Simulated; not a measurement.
**Pressure against volume in Ti₄Mo**

It was reached by relaxing an invented guess, and it needn't be the stable form of this composition.

Level of theory: DFT PBE, scalar-relativistic, plane waves, PAW. Settings of the last relaxation (5-atom cell): 420 eV, 10×10×10 k points, Gaussian smearing of 0.10 eV, no spin polarisation.

```xyz
5
Lattice="-3.6272 3.6272 1.6051 3.6272 -3.6272 1.6051 3.6272 3.6272 -1.6051" Properties=species:S:1:pos:R:3 pbc="T T T"
Ti    0.6572    2.0346    1.6051
Ti    2.0346   -0.6572    1.6051
Ti    1.5926    4.2844    0.0000
Ti    2.9699    1.5926    0.0000
Mo    0.0000    0.0000    0.0000
```

The cell was set to several volumes, with shape and atoms relaxed at each where symmetry leaves them free. Pressure is positive in compression, and energies count from the lowest row. No row has a gap on its mesh.

| row | V (Å³/atom) | P (GPa) | ΔE (meV/atom) |
| --- | --- | --- | --- |
| 1 | 14.867 | 19.29 | 110.0 |
| 2 | 15.374 | ? | ? |
| 3 | 15.880 | 8.24 | 24.8 |
| 4 | 16.387 | 3.81 | 5.9 |
| 5 | 16.894 | 0.00 | 0.0 |
| 6 | 17.401 | -3.30 | 5.3 |
| 7 | 17.908 | -6.11 | 20.2 |
| 8 | 18.584 | -9.26 | 52.9 |

**Question.** Find B = −V·ΔP/ΔV from rows 4 and 6 and from rows 1 and 3, and from the two its slope B′ and its value B0 at zero pressure.

**Answer.** Rows 4 and 6 give −(16.387 + 17.401)/2 × (-3.30 − (3.81))/(17.401 − 16.387) = 118.5 GPa at a mean pressure of 0.26 GPa. Rows 1 and 3 give −(14.867 + 15.880)/2 × (8.24 − (19.29))/(15.880 − 14.867) = 167.7 GPa at a mean pressure of 13.77 GPa. So B′ = (167.7 − 118.5)/(13.77 − (0.26)) = 3.64 and B0 = 118.5 − 3.64 × (0.26) = 117.6 GPa. A third-order Birch–Murnaghan fit to all the energies gives B0 = 117.6 GPa and B′ = 3.9.

**Question.** Estimate the pressure and energy of row 2.

**Answer.** From row 5, V0 = 16.894 × (1 + (0.00)/117.6) = 16.894 Å³/atom. Murnaghan's form P = (B0/B′)·[(V0/V)^B′ − 1] gives (117.6/3.64) × [(16.894/15.374)^3.64 − 1] = 13.23 GPa; the computed pressure is 13.37 GPa, so the estimate is off by -0.14 GPa. The work of compression from row 3, with the mean of the two pressures, gives ΔE = 24.8 + (13.23 + 8.24)/2 × (15.880 − 15.374)/160.2 × 1000 = 58.7 meV/atom (1 eV/Å³ = 160.2 GPa); the computed value is 58.7 meV/atom.

All volumes keep the k mesh of the relaxed cell. A later test with randomly moved atoms came back to the same energy, though modes that don't fit the test's cell weren't probed.

Wall times with 5 atoms in the input, where recorded: PBE cell relaxation (2 runs), 11 to 50 s each; PBE fixed-volume relaxation (7 runs), 44 to 71 s each. They ran on one thread of Intel Xeon 6975P-C (Granite Rapids). Launch command: `dft run input.yaml --threads 1 --pin off --max-ram 2560MiB --backend cpu --events-out ev --progress --plain --runs-dir out`. The times give a sense of scale, and aren't a controlled comparison. The hosts were shared with other jobs. The program was a development build.
